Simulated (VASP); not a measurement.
# HfO₂, surface energy: which settings are enough?

HfO₂, slab, 9 atoms in the cell. PBE; PAW potentials Hf_pv, O (PBE set). VASP 6.6.1.

Wanted: surface energy within 0.02 J/m²; top spacing change within 0.8 % of the bulk spacing; face levels within 0.05 eV.

Crystal: HfO2, Fm-3m; Vacuum (Å): 12; k-point spacing in the plane (1/Å): 0.35; Face: (1 1 1).

Face levels: vacuum level at each face, counted from the valence top.

The series start from free planes on each face: 2; EDIFFG: -0.02; SCF threshold EDIFF (eV): 1e-6; ionic algorithm: IBRION 2; LREAL: .FALSE.; Cutoff ENCUT (eV): 525; atomic planes: 9. Each series keeps the choices made before it, and each single choice may use up half of a tolerance. Times cover all steps of a run.

## Free planes on each face

| Free planes on each face | Surface energy (J/m²) | Top spacing change (% of the bulk spacing) | Face levels, largest deviation (eV) | Time (s) |
|---|---|---|---|---|
| 1 | 0.896 | 8.54 | 0.036 | 66 |
| 2 | 0.891 | 8.65 | 0.021 | 78 |
| 3 | 0.878 | 8.07 | 0.007 | 114 |
| all (reference) | 0.877 | 8.33 | 0.000 | 93 |

Chosen: 3, the loosest value from which every tighter one stays within half of the tolerance.

## EDIFFG

| EDIFFG | Surface energy (J/m²) | Top spacing change (% of the bulk spacing) | Face levels, largest deviation (eV) | Time (s) |
|---|---|---|---|---|
| -0.1 | 0.878 | 9.00 | 0.022 | 70 |
| -0.05 | 0.878 | 8.78 | 0.022 | 86 |
| -0.02 | 0.878 | 8.07 | 0.001 | 114 |
| -0.01 | 0.878 | 8.12 | 0.000 | 118 |
| -0.005 (reference) | 0.878 | 8.12 | 0.000 | 125 |

Chosen: -0.02.

## SCF threshold EDIFF (eV)

| SCF threshold EDIFF (eV) | Surface energy (J/m²) | Top spacing change (% of the bulk spacing) | Face levels, largest deviation (eV) | Time (s) |
|---|---|---|---|---|
| 0.0001 | 0.877 | 8.15 | 0.004 | 99 |
| 1e-5 | 0.878 | 8.02 | 0.006 | 115 |
| 1e-6 | 0.878 | 8.07 | 0.007 | 114 |
| 1e-7 (reference) | 0.878 | 8.02 | 0.000 | 140 |

Chosen: 0.0001.

## Ionic algorithm

| Ionic algorithm | Surface energy (J/m²) | Top spacing change (% of the bulk spacing) | Face levels, largest deviation (eV) | Time (s) |
|---|---|---|---|---|
| IBRION 2 | 0.877 | 8.15 | 0.000 | 99 |
| IBRION 1 | 0.877 | 8.12 | 0.001 | 77 |
| IBRION 1, MAXMIX 40 | 0.878 | 8.27 | 0.008 | 66 |
| IBRION 2, POTIM 0.2 | 0.878 | 8.15 | 0.004 | 90 |
| IBRION 3 | 0.877 | 8.14 | 0.001 | 119 |

Chosen: IBRION 1, MAXMIX 40, the fastest of those that stay within half of the tolerance.

## LREAL

| LREAL | Surface energy (J/m²) | Top spacing change (% of the bulk spacing) | Face levels, largest deviation (eV) | Time (s) |
|---|---|---|---|---|
| .FALSE. | 0.878 | 8.27 | 0.000 | 66 |
| Auto | 0.878 | 8.05 | 0.006 | 65 |

Chosen: .FALSE.; no other choice that stays within half of the tolerance saves 30 % of the time.

## Cutoff ENCUT (eV)

| Cutoff ENCUT (eV) | Surface energy (J/m²) | Top spacing change (% of the bulk spacing) | Face levels, largest deviation (eV) | Time (s) |
|---|---|---|---|---|
| 400 | 0.883 | 8.32 | 0.011 | 36 |
| 460 | 0.878 | 8.01 | 0.010 | 57 |
| 525 | 0.878 | 8.27 | 0.002 | 66 |
| 600 (reference) | 0.878 | 8.23 | 0.000 | 88 |

Chosen: 400.

## Atomic planes

| Atomic planes | Surface energy (J/m²) | Top spacing change (% of the bulk spacing) | Face levels, largest deviation (eV) | Time (s) |
|---|---|---|---|---|
| 6 | 0.843 | 7.41 | 0.039 | 23 |
| 9 | 0.883 | 8.32 | 0.020 | 36 |
| 12 | 0.874 | 8.13 | 0.020 | 54 |
| 18 (reference) | 0.874 | 8.11 | 0.000 | 104 |

Chosen: 9.

## All choices together

| Input | Surface energy (J/m²) | Top spacing change (% of the bulk spacing) | Face levels, largest deviation (eV) | Time (s) |
|---|---|---|---|---|
| program defaults, thin vacuum, coarse mesh (naive) | 0.896 | 8.57 | 0.067 | 14 |
| chosen settings | 0.883 | 8.32 | 0.025 | 36 |
| reference settings throughout | 0.870 | 7.97 | 0.000 | 563 |

The tolerance is met.

Values of the reference run: Face levels: 6.879, 6.879 eV.

## The input

INCAR.step1:
```
SYSTEM = HfO2
ALGO     = Normal         ! electronic algorithm
EDIFF    = 1E-4           ! SCF threshold, eV
ENCUT    = 400            ! plane-wave cutoff, eV
GGA      = PE             ! functional
ISMEAR   = 0              ! smearing method
KPAR     = 8            
LASPH    = .True.         ! aspherical terms in the spheres
LCHARG   = .False.        ! write CHGCAR
LREAL    = .False.        ! projectors in reciprocal space
LWAVE    = .False.        ! write WAVECAR
NELM     = 120            ! most SCF steps
PREC     = Accurate       ! precision mode
SIGMA    = 0.05           ! smearing width, eV
```

INCAR.step3, as INCAR.step1 but for:
```
+ DIPOL = 0.5 0.5 0.5
+ EDIFFG = -0.02
+ IBRION = 1
+ IDIPOL = 3
+ ISIF = 2
+ LDIPOL = .True.
+ LVACPOTAV = .True.
+ LVHAR = .True.
+ MAXMIX = 40
+ NELMIN = 4
+ NSW = 80
```

KPOINTS.step1:
```
Automatic mesh
0
Gamma
  6 6 18
  0 0 0
```

KPOINTS.step2:
```
Automatic mesh
0
Gamma
  6 6 1
  0 0 0
```

POSCAR.step1:
```
HfO2
1.0
    3.5856761119      0.0000000000      0.0000000000
   -1.7928380560      3.1052866027      0.0000000000
    1.7928380560      1.0350955343      2.9276922857
Hf O
1 2
Direct
    0.0000000000      0.0000000000      0.0000000000
    0.5000000000      0.2500000000      0.2500000000
    0.5000000000      0.7500000000      0.7500000000
```

POSCAR.step2:
```
HfO2
1.0
    3.5856761119      0.0000000000      0.0000000000
   -1.7928380560      3.1052866027      0.0000000000
    0.0000000000      0.0000000000     19.3192307134
Hf O
3 6
Direct
    0.3333333333      0.1666666667      0.3484570980
    0.0000000000      0.5000000000      0.5000000000
    0.6666666667      0.8333333334      0.6515429020
    0.0000000000      0.5000000000      0.3863428236
    0.6666666667      0.8333333333      0.3105713726
    0.6666666667      0.8333333334      0.5378857254
    0.3333333333      0.1666666667      0.4621142746
    0.3333333333      0.1666666667      0.6894286274
    0.0000000000      0.5000000000      0.6136571764
```

POSCAR.step3:
```
HfO2
1.0
    3.5856761119      0.0000000000      0.0000000000
   -1.7928380560      3.1052866027      0.0000000000
    0.0000000000      0.0000000000     19.3192307134
Hf O
3 6
Selective dynamics
Direct
    0.3333333333      0.1666666667      0.3484570980  T T T
    0.0000000000      0.5000000000      0.5000000000  F F F
    0.6666666667      0.8333333334      0.6515429020  T T T
    0.0000000000      0.5000000000      0.3863428236  T T T
    0.6666666667      0.8333333333      0.3105713726  T T T
    0.6666666667      0.8333333334      0.5378857254  F F F
    0.3333333333      0.1666666667      0.4621142746  F F F
    0.3333333333      0.1666666667      0.6894286274  T T T
    0.0000000000      0.5000000000      0.6136571764  T T T
```

Commands (each step's output is kept before the next begins):
```
cat potpaw_PBE.64/Hf_pv/POTCAR potpaw_PBE.64/O/POTCAR > POTCAR
cp INCAR.step1 INCAR
cp KPOINTS.step1 KPOINTS
cp POSCAR.step1 POSCAR
mpirun -np 8 vasp_std > vasp.out
rm WAVECAR CHG
cp KPOINTS.step2 KPOINTS
cp POSCAR.step2 POSCAR
mpirun -np 8 vasp_std > vasp.out
rm WAVECAR CHG
cp INCAR.step3 INCAR
cp POSCAR.step3 POSCAR
mpirun -np 8 vasp_std > vasp.out
```

Limits: The face is cut as in the bulk; no reconstruction is tried; band edges are those on the mesh, and even and odd meshes hold different points.

The chosen input took VASP 6.6.1 36 s on 8 cores (Intel Xeon 6975P-C (Granite Rapids)), a shared host.
